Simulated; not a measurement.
## Run, NaSi4Ni2O2F

Input file of the program:

```yaml
crystal:
  lattice:
    - [4.068901, 0.019069, -0.040895]
    - [0.015936, 3.420983, 0.039534]
    - [-0.095791, 0.110811, 9.764853]
  atoms:
    - { symbol: O, position: [0.261487, 0.3632, 0.049639] }
    - { symbol: O, position: [0.745741, 0.354663, 0.342819] }
    - { symbol: Ni, position: [0.254698, 0.865076, 0.445418] }
    - { symbol: Ni, position: [0.745176, 0.35286, 0.65484] }
    - { symbol: Si, position: [0.260757, 0.822158, 0.256945] }
    - { symbol: Si, position: [0.760533, 0.84307, 0.151524] }
    - { symbol: Si, position: [0.289057, 0.340851, 0.552631] }
    - { symbol: Si, position: [0.75504, 0.829317, 0.556352] }
    - { symbol: Na, position: [0.772784, 0.695279, 0.854084] }
    - { symbol: F, position: [0.272323, 0.715544, 0.840141] }
kpoints:
  mp_grid: { grid: [5, 5, 2], shift: [0.5, 0.5, 0.0] }
magnetization:
  spin_polarized: true
scf:
  occupations: { method: fermi_dirac }
  lower_state_search: "off"
  max_iter: 200
hamiltonian:
  pseudopotentials: { kind: paw }
  xc: pbe
  hubbard:
    projectors: all-electron-ortho-atomic
    sites: [{ species: Ni, l: d, u_eff: 4.79 }]
basis:
  ecutwfc: 420
  fft_grid_basis: typed
output:
  forces: true
  stress: true
  eigenvalues: true
  bader: true
  populations: true
  elf: true
  write_potential: true
  volumetric_format: npy
  dos:
    e_range: [-12, 8]
    de: 0.05
    projected: { site_lists: { F: [F], Na: [Na], Ni: [Ni], O: [O], Si: [Si] } }
checkpoint:
  read: saved_state
```

The saved state is an earlier solution for the same cell, perhaps on another mesh. The state carries no moments; the state need not be the lowest.

Parts of the output:

```
O: projections on atomic orbitals take those of the free atom [He] 2s2 2p4, of charge +0.00 (hamiltonian.pseudopotentials.projection_atoms); the dataset's partial waves leave at most 1.9e-8 of an orbital's norm unspanned inside its sphere
Ni: projections on atomic orbitals take those of the free atom [Ne] 3s2 3p6 3d8 4s2, of charge +0.00 (hamiltonian.pseudopotentials.projection_atoms); the dataset's partial waves leave at most 1.6e-6 of an orbital's norm unspanned inside its sphere
Si: projections on atomic orbitals take those of the free atom [Ne] 3s2 3p2, of charge +0.00 (hamiltonian.pseudopotentials.projection_atoms); the dataset's partial waves leave at most 6.1e-8 of an orbital's norm unspanned inside its sphere
Na: projections on atomic orbitals take those of the free atom [He] 2s2 2p6 3s1, of charge +0.00 (hamiltonian.pseudopotentials.projection_atoms); the dataset's partial waves leave at most 1.8e-8 of an orbital's norm unspanned inside its sphere
F: projections on atomic orbitals take those of the free atom [He] 2s2 2p5, of charge +0.00 (hamiltonian.pseudopotentials.projection_atoms); the dataset's partial waves leave at most 1.6e-8 of an orbital's norm unspanned inside its sphere
band count auto-derived: 52 (N_el = 80.0; filled up to band 40; 50 by the electrons, moments and atoms)
Pseudopotentials: kind: paw
Pseudopotential: O, paw, valence charge 6, recommended cutoff 420 eV (normal), O.paw
Pseudopotential: Ni, paw, valence charge 18, recommended cutoff 420 eV (normal), Ni.paw
Pseudopotential: Si, paw, valence charge 4, recommended cutoff 420 eV (normal), Si.paw
Pseudopotential: Na, paw, valence charge 9, recommended cutoff 420 eV (normal), Na.paw
Pseudopotential: F, paw, valence charge 7, recommended cutoff 420 eV (normal), F.paw
Functional definition: PBE
  exchange = pbe_x(kappa = kappa, mu = beta*pi^2/3)
  correlation = pbe_c(beta = beta)
Crystal: 10 atoms, lattice volume = 135.889 Å³
Basis set: ecut = 420 eV, 2655 PW (Γ), exchange–correlation on 60×48×144 points (8 copies of the dense FFT grid, shifted against one another)
Bands: 52, of which v1, the nominal top of the filled ones, is band 40 counted from 1 (39 counted from 0)
Symmetry: 1 space group operations
Space group: P1 (ITA 1), of the structure as read, at distance tolerance 5.1e-5 Å
k-points: 26 of 50 (time reversal used)
Initial density: read from a saved state, or passed on in memory by an earlier SCF of this step, an earlier step, the calling program or the single point that the run made first
Functional: x = pbe(κ = 0.804, μ = 0.2195), c = pbe(β = 0.0667)
SCF iter   1: F=—  Δρ=4.01e-3  dr2=9.15e-3  dr2_m=0.00e0  M=0.000 μB ∫|m|=0.000 μB
SCF iter   2: F=—  Δρ=2.84e-3  dr2=3.30e-3  dr2_m=0.00e0  M=0.000 μB ∫|m|=0.000 μB
SCF iter   3: F=—  Δρ=1.40e-3  dr2=5.16e-3  dr2_m=0.00e0  M=0.000 μB ∫|m|=0.000 μB
SCF iter   4: F=—  Δρ=2.93e-4  dr2=5.60e-4  dr2_m=0.00e0  M=0.000 μB ∫|m|=0.000 μB
SCF iter   5: F=—  Δρ=1.09e-4  dr2=2.48e-4  dr2_m=0.00e0  M=0.000 μB ∫|m|=0.000 μB
SCF iter   6: F=—  Δρ=8.54e-5  dr2=1.80e-4  dr2_m=0.00e0  M=0.000 μB ∫|m|=0.000 μB
SCF iter   7: F=—  Δρ=6.41e-5  dr2=4.36e-5  dr2_m=0.00e0  M=0.000 μB ∫|m|=0.000 μB
SCF iter   8: F=—  Δρ=3.80e-5  dr2=1.11e-5  dr2_m=0.00e0  M=0.000 μB ∫|m|=0.000 μB
SCF iter   9: F=—  Δρ=2.00e-5  dr2=4.42e-6  dr2_m=0.00e0  M=0.000 μB ∫|m|=0.000 μB
SCF iter  10: F=—  Δρ=1.32e-5  dr2=1.13e-6  dr2_m=0.00e0  M=0.000 μB ∫|m|=0.000 μB
SCF iter  11: F=—  Δρ=7.51e-6  dr2=2.93e-7  dr2_m=0.00e0  M=0.000 μB ∫|m|=0.000 μB
SCF iter  12: F=—  Δρ=5.69e-6  dr2=1.98e-7  dr2_m=0.00e0  M=0.000 μB ∫|m|=0.000 μB
SCF iter  13: F=-17637.0834 eV  Δρ=3.12e-6  dr2=9.12e-8  dr2_m=0.00e0  M=0.000 μB ∫|m|=0.000 μB
Magnetization: 0.0000 μB (40.0000 up, 40.0000 down)
Absolute magnetization: 0.0000 μB (∫|ρ↑−ρ↓|)
Spin contamination: 0.0000 ħ² per cell (⟨S²⟩ above its minimum at these occupations)
Per-site moments (μB) at R_I (Å): [(0.0, 0.9703), (0.0, 1.0229), (0.0, 0.7633), (0.0, 0.7734), (0.0, 0.7633), (0.0, 0.9333), (0.0, 0.8085), (0.0, 0.7734), (0.0, 0.8410), (0.0, 0.8410)]
Free energy (F): -17637.0834 eV
Harris-Foulkes:  -17637.0834 eV  (|F-HF|=6.45e-8)
Internal energy: -17636.9650 eV  (E = F + TS)
E sigma→0 (E₀):  -17637.0242 eV
Entropy (-TS):   -0.1184 eV (-11.842 meV/atom)
Fermi energy:    7.7705 eV
--- Per-component energies (eV) ---
  E_band       = -1092.3084
  E_kinetic    = 1423.1958
  E_local      = -15371.0684  (includes V_loc(G=0)·N_el)
  E_nonlocal   = 1685.9806
  E_hartree    = 6612.5942
  E_xc         = -661.2549
  E_vxc        = -751.7810  (∫ρ·V_xc dr)
  E_hubbard    = 3.7231  (on-site DFT+U / exact-exchange correction)
  E_vhub       = -36.3334  (the Hubbard potential's part of the band-sum identity)
  E_paw        = -6104.8649  (= ΣΔE_a)
  E_vpaw       = -1267.5041  (= ΣTr[D̂ρ^β])
  E_aug_tail   = 0.0077  (compensation charges beyond the density's cutoff)
  E_ewald      = -5225.2781
  E_smearing   = -0.1184  (= −TS)
--- Forces (eV/Å), atoms counted from 1 ---
  atom   1  O     -0.1141    -0.0737     2.7686
  atom   2  O      0.0450     0.0225    -0.8407
  atom   3  Ni    -1.2377    -0.6317     2.9593
  atom   4  Ni     1.4855    -3.5745     3.8234
  atom   5  Si     0.8112    -0.9014    -7.9892
  atom   6  Si    -0.4909     0.0129     0.2341
  atom   7  Si    -1.4457     1.4317     2.7992
  atom   8  Si     0.7782     2.9803    -4.4823
  atom   9  Na     0.1461     0.4498     1.9570
  atom  10  F      0.0223     0.2843    -1.2294
--- Stress (GPa, compression-positive) ---
        7.0109       1.0855       2.6460
        1.0855      23.6864       0.8574
        2.6460       0.8574      27.9048
  P = ⅓ Tr σ = 19.5341 GPa (195.341 kbar)
--- Löwdin populations: 10 sites ---
  site symbol       q [e]    m [muB]
     0      O      6.5576     0.0000
     1      O      6.6487     0.0000
     2     Ni     17.7282     0.0000
     3     Ni     17.7610     0.0000
     4     Si      3.5453     0.0000
     5     Si      3.4644     0.0000
     6     Si      3.7971     0.0000
     7     Si      3.8253     0.0000
     8     Na      8.2546     0.0000
     9      F      7.6551     0.0000
  spilling = 0.0095 (of n_electrons = 80.0000)
```

Total energies depend on the potentials used, so only differences within one code and one set of settings carry meaning.

Origin: two films stacked, so it need not be a known compound. Caveats: the input typed no starting moments; the k mesh is coarse if the cell is a metal; atoms or cell far from equilibrium.

Cost: the run behind this (10 atoms in its input) needed 72 s of wall time on 2 threads (processor not recorded). The program was a development build.
